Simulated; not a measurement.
A single-point calculation of SrZrO3 in the cubic perovskite structure with a plane-wave code, at the level PBE. The cell was relaxed with r2SCAN and then strained (uniaxial +2.0 % along z, other directions held), with the atoms relaxed again with r2SCAN; k points keep the names of the unstrained zone.

Input file:
```yaml
crystal:
  lattice:
    - [4.1476675949, 0.0, 0.0]
    - [0.0, 4.1476675949, 0.0]
    - [0.0, 0.0, 4.2306209468]
  atoms:
    - { symbol: Sr, position: [0.0, 0.0, 0.0] }
    - { symbol: Zr, position: [0.5, 0.5, 0.5] }
    - { symbol: O, position: [0.5, 0.5, 0.0] }
    - { symbol: O, position: [0.5, 0.0, 0.5] }
    - { symbol: O, position: [0.0, 0.5, 0.5] }
kpoints:
  mp_grid: { grid: [6, 6, 6] }
  band_path:
    path: [[0.0, 0.0, 0.0], [0.0, 0.5, 0.0], [0.5, 0.5, 0.0], [0.5, 0.5, 0.5]]
    npoints: 1
hamiltonian:
  xc: pbe
scf:
  occupations: { method: fermi_dirac, width: 0.02 }
  n_extra_bands: 5
output:
  forces: true
  stress: true
  eigenvalues: true
```

Command: `dft run input.yaml --threads 2 --pin off --max-ram 20275MiB --backend cpu --events-out ev --progress --plain --runs-dir out`. It took 2.3 s on 2 threads of AMD EPYC 7R13 Processor (Zen 3) (shared host), load about 1.9 per core; peak host memory 0.6 GiB.

The output, standing remarks left out:
```
scf.n_extra_bands = 5 over 20 filled bands (N_el = 40.0): the run solves 25 bands
Pseudopotential: Sr, paw, valence charge 10, recommended cutoff 420 eV (normal)
Pseudopotential: Zr, paw, valence charge 12, recommended cutoff 420 eV (normal)
Pseudopotential: O, paw, valence charge 6, recommended cutoff 420 eV (normal)
Functional definition: PBE
  parameter kappa = 0.804
  parameter beta = 0.06672455060314922
  exchange = pbe_x(kappa = kappa, mu = beta*pi^2/3)
  correlation = pbe_c(beta = beta)
Crystal: 5 atoms, lattice volume = 72.780 Å³
Basis set: ecut = 420 eV, 1383 PW (Γ)
Symmetry: 16 space group operations
Space group: P4/mmm (ITA 123)
k-points: 40 of 216
SCF converged after 6 iterations
Free energy (F): -9439.146498 eV
Fermi energy:    10.453707 eV
--- Stress (GPa, compression-positive) ---
        1.282929       0.000000       0.000000
        0.000000       1.282929       0.000000
        0.000000       0.000000      -3.239140
  P = ⅓ Tr σ = -0.2244 GPa (-2.244 kbar)
```

bands.tsv, columns around the gap (it counts bands from 0):
```tsv
# k_distance	band_15	band_16	band_17	band_18	band_19	band_20	band_21	band_22	band_23
# fermi_ev = 10.453707
# [0, 0, 0] at k_distance = 0.000000
# [0, 0.5, 0] at k_distance = 0.757436
# [0.5, 0.5, 0] at k_distance = 1.514872
# [0.5, 0.5, 0.5] at k_distance = 2.257456
# levels_relative_to = fermi_ev
0.000	-2.609	-2.609	-2.004	-1.958	-1.958	1.633	1.633	1.711	2.787
0.757	-3.561	-3.427	-3.235	-2.155	-2.108	2.058	4.162	4.185	4.655
1.515	-4.073	-2.993	-2.993	-2.502	-1.698	4.151	4.151	4.797	4.981
2.257	-4.984	-4.984	-1.675	-1.675	-1.640	4.366	4.366	4.457	5.376
```
In order the rows are Γ, X, M, R.

The PBE gap is indirect, 3.27 eV (R to Γ), below the direct gap of 3.59 eV at Γ. Edges are sought over the mesh and the listed points. The mean pressure at these positions is -0.22 GPa, compression counted positive.

Spin-unpolarised throughout; all numbers are computed.

The runs are scalar-relativistic, without spin-orbit coupling.
